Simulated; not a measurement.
**One input, then a changed one: MgAu**

First run: DFT, PBE, PAW with the program's default frozen-core files, scalar-relativistic.

Command: `dft run input.yaml --threads 1 --pin off --max-ram 2048MiB --backend cpu --events-out ev --progress --plain --runs-dir out` It took 3.2 s on 1 thread of Intel(R) Xeon(R) 6975P-C (Granite Rapids) (shared host), peak memory 0.52 GiB.

```yaml
crystal:
  lattice:
    - [3.304790633, 0.0, 0.0]
    - [0.0, 3.304790633, 0.0]
    - [0.0, 0.0, 3.304790633]
  atoms:
    - { symbol: Mg, position: [0.5, 0.5, 0.5] }
    - { symbol: Au, position: [0.0, 0.0, 0.0] }
kpoints:
  mp_grid: { grid: [13, 13, 13] }
scf:
  occupations: { method: fermi_dirac, width: 0.05 }
hamiltonian:
  xc: pbe
  pseudopotentials: { kind: paw }
output:
  forces: true
  stress: true
  eigenvalues: true
  efg: { contact_densities: true }
  populations: true
```

The cell comes from a relaxation on PAW files under the same functional, begun from a database entry that needn't be the ground state.

It converges in 6 SCF iterations at a pressure of 0.00 GPa, cutoff 420 eV.

The input is then changed:

```diff
   occupations: { method: fermi_dirac, width: 0.05 }
+  initial_density: { chi_scale: 0.1 }
+  eigensolver: { kind: davidson }
 hamiltonian:
   populations: true
+basis:
+  precision: f64
```

Task: Predict the outcome of the changed run.

Result: It converges in 7 SCF iterations at a pressure of 0.00 GPa, cutoff 420 eV, free energy 0.0 meV/atom against the first run's. Results part of its log:
```
SCF 1 converged in 7 iterations: F = -15074.347612 eV  dr2 = 1.01e-8
  Residual-converged pass: ⟨swp⟩=3.2  Hψ=3959  notcnv=0  max |occ|·‖R‖ = 6.6e-6 eV (tolerance 6.7e-6 eV)  dr2=9.98e-9  dr2_onsite=5.31e-9  max |Δocc| = 9.4e-10
  greatest PAW one-centre occupation: 1.000 electrons in one spin orbital (limit 2), on the Au atom at site 1 (counted from 0), in its partial waves of l = 0
SCF converged after 7 iterations
Free energy (F): -15074.347612 eV
Harris-Foulkes:  -15074.347612 eV  (|F-HF|=1.24e-9)
Internal energy: -15074.341625 eV  (E = F + TS)
E sigma→0 (E₀):  -15074.344618 eV
Entropy (-TS):   -0.005986 eV (-2.993 meV/atom)
Fermi energy:    13.614538 eV
--- Per-component energies (eV) ---
  E_band       = -626.542910
  E_kinetic    = 681.118168
  E_local      = -3533.557043  (includes V_loc(G=0)·N_el)
  E_nonlocal   = 167.093691
  E_hartree    = 1380.744985
  E_xc         = -258.098738
  E_vxc        = -314.062842  (∫ρ·V_xc dr)
  E_paw        = -9998.148052  (= ΣΔE_a)
  E_vpaw       = -388.621705  (= ΣTr[D̂ρ^β])
  E_aug_tail   = 0.001384  (compensation charges beyond the density's cutoff)
  E_ewald      = -3513.496019
  E_smearing   = -0.005986  (= −TS)
  E_closure    = -0.000000  (closes the sum)
  Σ components = -15074.347612   (vs F -15074.347612, Δ=0.00e0)
--- Forces (eV/Å), atoms counted from 1 ---
  atom   1  Mg     0.00000000     0.00000000     0.00000000
  atom   2  Au    -0.00000000    -0.00000000     0.00000000
  max |Σ_I F_I| component: 8.02e-30 eV/Å
--- Stress (GPa, compression-positive) ---
        0.004854       0.000000       0.000000
        0.000000       0.004854       0.000000
        0.000000       0.000000       0.004854
  P = ⅓ Tr σ = 0.0049 GPa (0.049 kbar)
--- PAW observables at the nuclei: V_zz in 10²¹ V/m², potentials from the cell's mean, atoms counted from 1 ---
  atom   1  Mg V_zz =    -0.000000   η = 0.0000   by run symmetry: forbidden
            electrostatic potential = -1108.945964 V   contact ρ = 7798.595707 e/Å³
  atom   2  Au V_zz =    +0.000000   η = 0.0000   by run symmetry: forbidden
            electrostatic potential = -16452.975908 V   contact ρ = 13078807.176799 e/Å³
--- Band table (eV; the first three rows and the last of 84) ---
  k-point 0: bands = ["-92.3609", "-62.2131", "-43.7739", "-43.7739", "-43.7739", "-28.9618", "-28.9618", "-28.9618", "4.7889", "8.0441", "8.0441", "9.6815", "9.6815", "9.6815", "18.9323", "18.9323", "18.9323", "22.3532", "22.3532"]
  k-point 1: bands = ["-92.3609", "-62.2131", "-43.7751", "-43.7738", "-43.7738", "-28.9625", "-28.9617", "-28.9617", "4.8813", "8.0586", "8.0865", "9.6397", "9.6397", "9.6861", "18.1022", "19.0580", "19.0580", "22.2797", "22.7263"]
  k-point 2: bands = ["-92.3608", "-62.2130", "-43.7784", "-43.7735", "-43.7735", "-28.9644", "-28.9616", "-28.9616", "5.1517", "8.0991", "8.2101", "9.5271", "9.5271", "9.6990", "16.5741", "19.4190", "19.4190", "22.0765", "22.9983"]
  k-point 83: bands = ["-92.3597", "-62.2114", "-43.7912", "-43.7912", "-43.7912", "-28.9716", "-28.9716", "-28.9715", "7.9392", "7.9658", "7.9658", "10.3451", "10.3451", "14.5503", "15.6777", "15.6777", "16.8238", "18.1900", "19.5675"]
--- Löwdin populations: 2 sites ---
  site symbol       q [e]
     0     Mg      9.0874
     1     Au     19.3252
  spilling = 0.020256 (of n_electrons = 29.000000)
```
